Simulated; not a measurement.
Harmonic thermodynamics of Ga2AsN

Method: DFT PBE, scalar-relativistic, plane waves, PAW. Cutoff 420 eV, 12×12×8 k-points (Γ-centred), Fermi-Dirac smearing of 0.15 eV. No spin polarisation. Phonons by linear response, acoustic sum rule imposed.

Equilibrium structure at this level:
```yaml
crystal:
  lattice:
    - [3.62474, 0.00000, 0.00000]
    - [-1.81237, 3.13912, 0.00000]
    - [0.00000, 0.00000, 6.10068]
  atoms:
    - { symbol: Ga, position: [0.33333, 0.66667, 0.95757] }
    - { symbol: Ga, position: [0.66667, 0.33333, 0.55012] }
    - { symbol: As, position: [0.33333, 0.66667, 0.36734] }
    - { symbol: N, position: [0.66667, 0.33333, 0.87298] }
```

The cell was built by swapping an element in a database structure (itself possibly hypothetical) and relaxing; it need not be the stable form of this composition. In a metal, frequencies and elastic constants depend on the k mesh and the smearing, soft modes and shear constants most.

Force constants from linear response on a 3×3×2 q mesh, interpolated to a fine mesh.

Phonon density of states, in bins of 10 cm⁻¹:
bin centre (cm⁻¹), share of modes (%) and a bar:
```
        5        0.0
       15        0.1
       25        0.2 #
       35        0.4 #
       45        0.9 ###
       55        1.9 ######
       65        3.3 ##########
       75        3.2 #########
       85        4.3 ############
       95        4.5 #############
      105        6.3 ##################
      115        5.4 ################
      125        3.8 ###########
      135        1.0 ###
      145        0.7 ##
      155        0.8 ##
      165        1.0 ###
      175        1.8 #####
      185        3.1 #########
      195        3.0 #########
      205        2.9 ########
      215        1.4 ####
      225        0.0
      235        0.0
      245        0.0
      255        3.3 ##########
      265       10.3 ##############################
      275        7.3 #####################
      285        3.7 ###########
      295        0.4 #
      305        0.0
      315        0.0
      325        3.7 ###########
      335        4.5 #############
      345        1.0 ###
      355        0.5 #
      365        0.6 ##
      375        0.9 ###
      385        1.8 #####
      395        3.6 ##########
      405        0.0
      415        0.0
      425        0.0
      435        0.0
      445        0.0
      455        0.0
      465        0.0
      475        0.0
      485        0.0
      495        0.0
      505        0.0
      515        0.0
      525        0.0
      535        3.2 #########
      545        4.5 #############
      555        0.6 ##
      565        0.1
```

(1) What is the zero-point energy per atom?

(2) How large are the vibrational entropy and heat capacity at 300 K?

(3) Tabulate them against temperature.

Results:

(1) 43.3 meV.

(2) S = 3.43 k_B and C_V = 2.65 k_B per atom, 88 % of the Dulong–Petit value.

(3)
```
T (K) F_vib (meV/atom) S (k_B/atom) C_V (k_B/atom)
  100              39.8          1.08            1.48
  200              24.5          2.42            2.33
  300              -0.9          3.43            2.65
  400             -34.0          4.21            2.79
  500             -73.1          4.84            2.86
  600            -117.2          5.37            2.90
  700            -165.4          5.82            2.93
  800            -217.3          6.21            2.94
  900            -272.3          6.56            2.95
 1000            -330.2          6.87            2.96
```

Cost: 1 run of about 100 core-minutes, on Intel Xeon Platinum 8488C (Sapphire Rapids) (shared hosts).